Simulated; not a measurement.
**PaC (rocksalt): equation of state and elastic constants**

An exercise on one series of results from a longer session: the logs are not shown, and one member is left open.

Computed with an electronic-structure code (DFT PBE, scalar-relativistic, plane waves, PAW, unless a step's input says otherwise).

**Starting point**

Symmetry: Fm-3m, No. 225, cubic system. Conventional cell: a = 5.078 Å, b = 5.078 Å, c = 5.078 Å, α = 90.00°, β = 90.00°, γ = 90.00°. Around Pa (site symmetry m-3m) lie 6 C at 2.54 Å. C (site symmetry m-3m) is surrounded by 6 Pa at 2.54 Å.

As a file:

```cif
data_structure
_symmetry_space_group_name_H-M 'Fm-3m'
_symmetry_Int_Tables_number 225
_cell_length_a 5.0776
_cell_length_b 5.0776
_cell_length_c 5.0776
_cell_angle_alpha 90.000
_cell_angle_beta 90.000
_cell_angle_gamma 90.000
_cell_volume 130.91
loop_
_atom_site_label
_atom_site_type_symbol
_atom_site_symmetry_multiplicity
_atom_site_Wyckoff_symbol
_atom_site_fract_x
_atom_site_fract_y
_atom_site_fract_z
_atom_site_occupancy
Pa1 Pa 4 b 0.50000 0.00000 0.00000 1
C1 C 4 a 0.00000 0.00000 0.00000 1
```

This cell comes from an earlier session at PBE: 16.364 Å³/atom at -0.02 GPa, on a 12×12×12 mesh.

Volume factors to run: 0.980, 1.020, 0.960, 1.040, 1.070, 1.100, 0.945.

The first run:

File input.yaml:

```yaml
crystal:
  lattice:
    - [0.0, 2.5217472848, 2.5217472848]
    - [2.5217472848, 0.0, 2.5217472848]
    - [2.5217472848, 2.5217472848, 0.0]
  atoms:
    - { symbol: Pa, position: [0.5, 0.5, 0.5], spin: 0.05 }
    - { symbol: C, position: [0.0, 0.0, 0.0] }
basis:
  ecutwfc: 420
  ecutrho_ratio: 4
kpoints:
  mp_grid: { grid: [12, 12, 12] }
hamiltonian:
  xc: pbe
scf:
  occupations: { method: gaussian, width: 0.05 }
output:
  forces: true
  stress: true
  eigenvalues: true
  populations: true
magnetization:
  spin_polarized: true
```

Steps of the session up to this table: Scaling the volume by 0.980; Scaling the volume by 1.020; Volume × 0.960; Scaling the volume by 1.040; Scaling the volume by 1.070; Volume × 1.100; Volume × 0.945.

One of the session's tables, all rows but one given; the rest of the session is left out.

It belongs to the step «The fit». 

```
volume (Å³/atom)  energy (meV/atom)  pressure (GPa)
          15.464              29.87           10.95
          15.709                  ?               ?
          16.036               3.69            3.84
          16.364               0.00           -0.02
          16.691               3.25           -3.01
          17.018              12.18           -5.94
          17.509              37.56          -10.48
          18.000              75.18          -13.81
```

**Question.** Estimate the row for volume (Å³/atom) = 15.709.

Worked estimate for «energy (meV/atom)». A straight line through the neighbours (15.464, 29.87) and (16.036, 3.69) gives 29.87 + (3.69 − 29.87) × (15.709 − 15.464) / (16.036 − 15.464) = 18.66; a parabola fitted to 3 rows on both sides gives 15.58.

As computed: energy (meV/atom): 15.51; pressure (GPa): 7.74. In «energy (meV/atom)» the line misses by +3.15 and the parabola by +0.07.

To keep in mind: Warnings in the runs' records: seeded moment not kept, given moment on shells.

Cost: 9 of the runs behind this (inputs of 2 atoms) needed 3.2 to 20 s of wall time each (median 3.4 s), on 2 threads of Intel Xeon Platinum 8488C (Sapphire Rapids). For example: PBE single point (7 runs), 3.2 to 3.6 s each; PBE elastic-constant run, 20 s. Launch command: `dft run input.yaml --threads 2 --pin off --max-ram 3072MiB --backend cpu --events-out ev --progress --plain --runs-dir out`. This isn't a like-for-like benchmark. The hosts were shared with other jobs. The program was a development build.
